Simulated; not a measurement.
# Mn, dhcp: geometry optimisation

These are results of DFT, BLYP, plane waves (420 eV) with PAW, scalar-relativistic, not measurements. (PAW data from PBE, frozen cores regenerated.)

k-point mesh 14×14×4, Fermi-Dirac smearing 0.05 eV, starting moments 3.00 ×4 μB. Cell and atoms relax.

Starting structure:

```cif
data_structure
_symmetry_space_group_name_H-M 'P 1'
_symmetry_Int_Tables_number 1
_cell_length_a 2.5518
_cell_length_b 2.5518
_cell_length_c 8.3341
_cell_angle_alpha 90.000
_cell_angle_beta 90.000
_cell_angle_gamma 120.000
_cell_volume 47.00
loop_
_atom_site_label
_atom_site_type_symbol
_atom_site_fract_x
_atom_site_fract_y
_atom_site_fract_z
_atom_site_occupancy
Mn1 Mn 0.00000 0.00000 0.00000 1
Mn2 Mn 0.00000 0.00000 0.50000 1
Mn3 Mn 0.33333 0.66667 0.25000 1
Mn4 Mn 0.66667 0.33333 0.75000 1
```

Task: The pressure at the start is -7.2 GPa. By how much does the volume change?

Result: From 11.75 to 11.21 Å³ per atom, -4.6 %. The final cell has a = 2.520 Å, c = 8.152 Å (c/a = 3.235).

Task: How much energy does the relaxation gain?

Result: 13.7 meV per atom.

Path of the relaxation (the plane waves are chosen anew near the end, which can shift the energy a little):

```csv
step,E − E(final) (meV/atom),V (Å³/atom),P (GPa),max force (eV/Å)
0,13.66,11.750,-7.23,0.000
1,3.27,11.458,-3.77,0.000
2,0.04,11.148,1.00,0.000
3,-0.11,11.209,-0.09,0.000
4,-0.12,11.205,0.00,0.000
5,0.00,11.205,-0.03,0.000
```

Task: Which magnetic state does it end in?

Result: ferrimagnetic, largest moment 0.72 μB in the atomic sphere; moments 0.72 ×2, -0.64 ×2 μB.

Cost: the BLYP relaxation behind this (4 atoms in its input) needed 37 s on 2 threads (processor not recorded). The program was a development build.
